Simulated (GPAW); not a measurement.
The system is TiSi2.

```xyz
3
Lattice="4.3746 0.0000 0.0000 -2.1873 3.7885 0.0000 0.0000 0.0000 2.5610" Properties=species:S:1:pos:R:3 pbc="T T T"
Ti    0.0000    0.0000    0.0000
Si    0.0000    2.5257    1.2805
Si    2.1873    1.2628    1.2805
```

The cell was built by a generator and needn't be a form met in nature.

```yaml
Program: GPAW 26.7.0
Task: relaxation of cell and atoms
Functional: PBE
Dispersion: D3(BJ)+ATM
Potentials_or_basis: GPAW PAW data sets (gpaw-data 1.2.1)
Cutoff: 600 eV
Basis: pw
k_mesh: 6 × 6 × 9
Occupations: fermi-dirac, width 0.05 eV
Spin: no spin polarisation
```

At the start: pressure -4.7 GPa; volume 14.15 Å³/atom.

Question: How do energy, volume and symmetry change on relaxing?

Answer: Over 7 steps the energy falls by 7.8 meV/atom and the volume is 13.63 Å³/atom (-3.6 %); space group P6/mmm (No. 191, to 0.05 Å).

The path:
```csv
step,energy change (eV),largest force (eV/Å),pressure (GPa),volume (Å³)
1,0.0000,0.0000,-4.71,42.45
2,-0.0067,0.0000,-4.00,42.19
3,-0.0223,0.0000,0.47,40.77
4,-0.0228,0.0000,0.20,40.84
5,-0.0232,0.0000,-0.09,40.92
6,-0.0236,0.0000,-0.16,40.93
7,-0.0235,0.0000,-0.06,40.90
```

Final structure:
```
CELL_PARAMETERS angstrom
4.30085 0.00000 0.00000
-2.15042 3.72464 0.00000
0.00000 0.00000 2.55329
ATOMIC_POSITIONS crystal
Ti 0.00000 0.00000 0.00000
Si 0.33333 0.66667 0.50000
Si 0.66667 0.33333 0.50000
```

Caveat: the real-space grid changes only in steps as the cell moves; pairwise dispersion overbinds metals, which lowers pressure and volume.

Cost: the GPAW run behind this (3 atoms in its input) took 1.9 min (wall time) on one thread of Intel Xeon Platinum 8488C (Sapphire Rapids). The host was shared with other jobs.
